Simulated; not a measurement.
**Cr started on a Sr site in rocksalt SrO, 64 atoms, charge +4**

Method: DFT, PBEsol, PAW, plane waves.

Command:

```sh
dft run in.yaml --threads 8 --pin off --max-ram 118750MiB --runs-dir r --events-out ev --progress --plain --backend cuda --devices 0, --max-vram 170GiB
```

The input less its lattice and atoms:

```yaml
crystal:
  symmetry: { detect: false }
kpoints:
  mp_grid: { grid: [1, 1, 1], shift: [0.25, 0.25, 0.25] }
hamiltonian:
  xc: pbesol
total_charge: 4
scf:
  occupations: { method: fermi_dirac, width: 0.01 }
relax:
  f_tol: 0.03
  max_steps: 80
  escape_saddle: false
  adjacent_minimum: "off"
output:
  forces: true
  eigenvalues: true
  populations: true
  charged_corrections: { epsilon: 14.5 }
```

Start:

```
O Sr Cr
1.0
    10.24549    0.00000    0.00000
     0.00000   10.24549    0.00000
     0.00000    0.00000   10.24549
O Sr Cr
32 31 1
Direct
  0.25033 0.99431 0.00149
  0.25051 0.00015 0.49393
  0.25076 0.49939 0.00082
  0.24820 0.50127 0.49922
  0.74774 0.99831 0.00172
  0.75167 0.99837 0.49789
  0.74628 0.49935 0.99664
  0.75199 0.49686 0.50008
  0.99863 0.24997 0.00010
  0.00246 0.25079 0.49728
  0.99769 0.74745 0.99789
  0.99921 0.75007 0.50224
  0.49960 0.24904 0.99857
  0.49987 0.24852 0.49873
  0.49978 0.75229 0.99671
  0.50032 0.74971 0.49927
  0.00222 0.00006 0.25044
  0.99898 0.99736 0.75145
  0.00036 0.49613 0.24866
  0.00075 0.50202 0.74990
  0.50100 0.99905 0.24945
  0.49923 0.99886 0.74952
  0.50023 0.50099 0.24949
  0.49922 0.50228 0.75105
  0.25343 0.24805 0.24539
  0.24620 0.24728 0.74875
  0.24953 0.75003 0.24683
  0.25043 0.75142 0.74894
  0.75051 0.25209 0.25270
  0.75252 0.25380 0.74887
  0.74878 0.75009 0.25277
  0.74937 0.75353 0.75293
  0.00176 0.00080 0.00072
  0.99936 0.00268 0.50088
  0.99975 0.49955 0.99924
  0.99795 0.50201 0.50079
  0.50096 0.00042 0.00193
  0.50197 0.00121 0.50050
  0.50058 0.49773 0.00065
  0.25084 0.25200 0.00073
  0.25178 0.24994 0.49986
  0.25164 0.75309 0.99785
  0.24974 0.75316 0.49891
  0.74883 0.25027 0.00201
  0.74985 0.25089 0.49936
  0.75051 0.74911 0.99807
  0.75266 0.75232 0.49935
  0.24743 0.99880 0.25002
  0.25171 0.99931 0.74739
  0.25356 0.49681 0.25050
  0.25340 0.49765 0.74888
  0.74881 0.00031 0.24981
  0.75226 0.00186 0.75312
  0.75070 0.50047 0.24759
  0.74955 0.50239 0.75014
  0.00067 0.24915 0.25262
  0.00272 0.24977 0.74668
  0.00132 0.75401 0.25021
  0.99881 0.74859 0.74849
  0.49836 0.25031 0.25073
  0.50096 0.24845 0.75032
  0.49646 0.75075 0.24749
  0.49724 0.75128 0.74769
  0.49927 0.50175 0.50089
```

Steps:

```
 step  energy less the first (eV)  largest force component (eV/Å)
start                       0.000                           2.098
    1                      -2.496                           2.216
    2                      -4.769                           2.288
    3                      -6.758                           1.593
    4                      -7.351                           1.499
    5                      -7.512                           0.572
    6                      -7.564                           0.556
    7                      -7.686                           0.915
    8                      -7.817                           0.843
    9                      -7.981                           0.483
   10                      -8.071                           0.547
   11                      -8.095                           0.326
   12                      -8.105                           0.146
   13                      -8.109                           0.041
   14                      -8.110                           0.031
   15                      -8.110                           0.009
```

A structure on the way, about -4.77 eV from the start:

```xyz
64
Lattice="10.2455 0.0000 0.0000 0.0000 10.2455 0.0000 0.0000 0.0000 10.2455" Properties=species:S:1:pos:R:3 pbc="T T T"
O     2.5643   10.2238   10.2411
O     2.6022    0.0018    5.1008
O     2.6020    5.1093   10.2428
O     2.9168    5.1314    5.1193
O     7.6729   10.2443    0.0076
O     7.6595   10.2411    5.1177
O     7.6312    5.1172   10.2323
O     7.3510    5.1248    5.1219
O    10.2413    2.5606   10.2429
O     0.0185    2.5969    5.1135
O    10.2311    7.6680   10.2421
O    10.2419    7.6539    5.1234
O     5.1219    2.5933   10.2343
O     5.1229    2.8849    5.1219
O     5.1178    7.6550   10.2289
O     5.1211    7.2981    5.1156
O     0.0085   10.2408    2.5684
O    10.2431   10.2409    7.6834
O     0.0043    5.1116    2.5896
O     0.0048    5.1274    7.6459
O     5.1328   10.2434    2.5942
O     5.1191    0.0058    7.6383
O     5.1238    5.1284    2.9099
O     5.1181    5.1289    7.3220
O     2.5962    2.5711    2.5530
O     2.5687    2.5653    7.6551
O     2.5723    7.6660    2.5627
O     2.5794    7.6754    7.6510
O     7.6721    2.5857    2.5833
O     7.6746    2.5910    7.6653
O     7.6670    7.6703    2.5877
O     7.6662    7.6905    7.6786
Sr    0.0052    0.0025   10.2430
Sr   10.2420    0.0107    5.1258
Sr    0.0064    5.1197   10.2416
Sr   10.2358    5.1287    5.1174
Sr    5.1219   10.2438    0.0041
Sr    5.1355    0.0106    5.1162
Sr    5.1221    5.1230   10.2438
Sr    2.5508    2.5473   10.2440
Sr    2.5559    2.5463    5.1134
Sr    2.5513    7.6918   10.2302
Sr    2.5403    7.7059    5.1125
Sr    7.6995    2.5558    0.0053
Sr    7.6968    2.5594    5.1193
Sr    7.6902    7.6952   10.2376
Sr    7.7046    7.7095    5.1189
Sr    2.5527    0.0013    2.5465
Sr    2.5542   10.2432    7.6880
Sr    2.5474    5.1205    2.5421
Sr    2.5526    5.1228    7.6911
Sr    7.6933   10.2449    2.5499
Sr    7.7025    0.0039    7.7070
Sr    7.7016    5.1309    2.5440
Sr    7.6966    5.1313    7.6972
Sr    0.0036    2.5540    2.5559
Sr    0.0065    2.5589    7.6871
Sr    0.0056    7.6982    2.5423
Sr    0.0028    7.6927    7.6917
Sr    5.1232    2.5448    2.5504
Sr    5.1326    2.5416    7.6974
Sr    5.1155    7.7013    2.5348
Sr    5.1230    7.7097    7.6941
Cr    5.1195    5.1626    5.1207
```

End:

```
O Sr Cr
1.0
    10.24549    0.00000    0.00000
     0.00000   10.24549    0.00000
     0.00000    0.00000   10.24549
O Sr Cr
32 31 1
Direct
  0.25177 0.99990 0.99957
  0.25136 0.99514 0.49957
  0.25864 0.50095 0.99965
  0.32669 0.50750 0.49960
  0.74845 0.99995 0.99955
  0.74875 0.99532 0.49955
  0.74145 0.50099 0.99954
  0.67525 0.50766 0.49959
  0.00013 0.25367 0.99957
  0.00026 0.25792 0.49956
  0.00015 0.74680 0.99958
  0.00015 0.73906 0.49958
  0.50013 0.25791 0.99954
  0.50003 0.22230 0.49951
  0.50014 0.73906 0.99959
  0.50060 0.70706 0.49974
  0.00014 0.99993 0.25123
  0.00013 0.99992 0.74790
  0.00028 0.50097 0.25818
  0.00016 0.50098 0.74098
  0.50013 0.99526 0.25085
  0.50012 0.99521 0.74823
  0.50069 0.50762 0.32538
  0.50067 0.50756 0.67394
  0.25330 0.25644 0.25268
  0.25328 0.25650 0.74644
  0.25414 0.74585 0.25354
  0.25411 0.74586 0.74567
  0.74704 0.25652 0.25267
  0.74703 0.25654 0.74640
  0.74633 0.74599 0.25345
  0.74636 0.74606 0.74576
  0.00015 0.00206 0.99957
  0.00008 0.00595 0.49958
  0.00015 0.49920 0.99957
  0.99797 0.49593 0.49958
  0.50011 0.00594 0.99951
  0.50005 0.99674 0.49960
  0.50002 0.49593 0.99958
  0.24997 0.24890 0.99958
  0.25903 0.24392 0.49956
  0.24782 0.75236 0.99961
  0.24168 0.75662 0.49960
  0.75025 0.24893 0.99955
  0.74086 0.24376 0.49955
  0.75253 0.75248 0.99957
  0.75849 0.75700 0.49960
  0.24825 0.00103 0.24770
  0.24826 0.00100 0.75145
  0.24863 0.50056 0.24841
  0.24853 0.50062 0.75086
  0.75203 0.00105 0.24767
  0.75202 0.00105 0.75147
  0.75143 0.50068 0.24796
  0.75130 0.50071 0.75108
  0.00014 0.24890 0.24942
  0.00012 0.24893 0.74969
  0.00018 0.75240 0.24725
  0.00014 0.75243 0.75195
  0.50010 0.24383 0.25865
  0.50009 0.24385 0.74048
  0.50019 0.75681 0.24120
  0.50020 0.75680 0.75800
  0.50058 0.54087 0.49965
```

The run converged.

Time: 14 s of wall time on one NVIDIA GB200 with 8 processor threads, on a host shared with other runs; peak host memory 1.9 GiB.

How much energy did the relaxation gain, and which atom moved most?

8.11 eV in 15 steps, from a start with small random displacements; atom 4 (O) moved 0.81 Å, the median atom 0.06 Å (drift of the whole cell removed).

The one k point has no symmetry partners, which can distort the end along one axis.
